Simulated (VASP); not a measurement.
# CNH₃: constrained RPA: how the levels kept from screening move one pair's Coulomb integrals

CNH₃, molecule in box, 5 atoms in the cell. PBE, constrained RPA for the effective Coulomb interaction; PAW potentials C_GW, N_GW, H_GW (PBE set).

Room added around the molecule (Å): 8; Target states: HOMO and LUMO; Empty bands asked for: 271; Cutoff of the response function (eV): 80.

## Input

INCAR.step1:
```
SYSTEM = H3CN
ALGO = Normal
EDIFF = 1E-7
ENCUT = 420
GGA = PE
ISMEAR = -1
LASPH = .True.
LCHARG = .False.
LWAVE = .True.
NELM = 150
PREC = Accurate
SIGMA = 0.02
```

INCAR.step2, as INCAR.step1 but for:
```
- NELM = 150
+ LOPTICS = .True.
+ NBANDS = 277
+ NELM = 40
+ NELMIN = 12
```

INCAR.step3:
```
SYSTEM = H3CN
ALGO = CRPA
ENCUT = 420
ENCUTGW = 80
GGA = PE
ISMEAR = -1
LASPH = .True.
LCHARG = .False.
LOCALIZED_BASIS = BLOCH
LWAVE = .False.
NBANDS = 280
NTARGET_STATES = 6 7
PREC = Accurate
PRECFOCK = Fast
SIGMA = 0.02
```

INCAR.step4, as INCAR.step3 but for:
```
+ NCRPA_BANDS = 6 7
```

INCAR.step5 to INCAR.step6 change the same tag again: NCRPA_BANDS = 5 6 7 8, 4 5 6 7 8 9.

KPOINTS:
```
k-points
0
Gamma
  1 1 1
```

POSCAR:
```
H3CN
1.0
    9.7100000000      0.0000000000      0.0000000000
    0.0000000000     10.8500000000      0.0000000000
    0.0000000000      0.0000000000      8.5700000000
C N H
1 1 3
Direct
    0.5202162700      0.4582534600      0.4976196000
    0.5882286300      0.5541797200      0.4668261400
    0.4117713700      0.4569539200      0.5331738600
    0.5711637500      0.3688156700      0.4889614900
    0.5288568500      0.6311843300      0.4793465600
```

Commands (each step's output is kept before the next begins):
```
cat potpaw_PBE.64/C_GW/POTCAR potpaw_PBE.64/N_GW/POTCAR potpaw_PBE.64/H_GW/POTCAR > POTCAR
cp INCAR.step1 INCAR
mpirun -np 4 vasp_std > vasp.out
cp INCAR.step2 INCAR
mpirun -np 4 vasp_std > vasp.out
cp INCAR.step3 INCAR
mpirun -np 4 vasp_std > vasp.out
rm WFULL*.tmp
cp INCAR.step4 INCAR
mpirun -np 4 vasp_std > vasp.out
rm WFULL*.tmp
cp INCAR.step5 INCAR
mpirun -np 4 vasp_std > vasp.out
rm WFULL*.tmp
cp INCAR.step6 INCAR
mpirun -np 4 vasp_std > vasp.out
```

## Result

- Smallest screened Coulomb mean in the table (eV): 8.95
- Largest (eV): 9.12

The same integrals with different levels kept from screening:

| Transitions left out of the screening | Number of target states | Screened Coulomb mean (eV) | Screened exchange between states (eV) | Bare exchange between states (eV) |
|---|---|---|---|---|
| nothing | 2 | 8.95 | 0.38 | 0.52 |
| HOMO and LUMO (bands 6 to 7) | 2 | 8.95 | 0.43 | 0.52 |
| HOMO-1 to LUMO+1 (bands 5 to 8) | 2 | 9.08 | 0.43 | 0.52 |
| HOMO-2 to LUMO+2 (bands 4 to 9) | 2 | 9.12 | 0.43 | 0.52 |

Target levels:

| Band | Energy (eV) | Occupation |
|---|---|---|
| 6 | -6.06 | 1.00 |
| 7 | -1.54 | 0.00 |

VASP 6.6.1 took 100 s on 4 cores (AMD EPYC 7R43 (Zen 3)), a shared host.
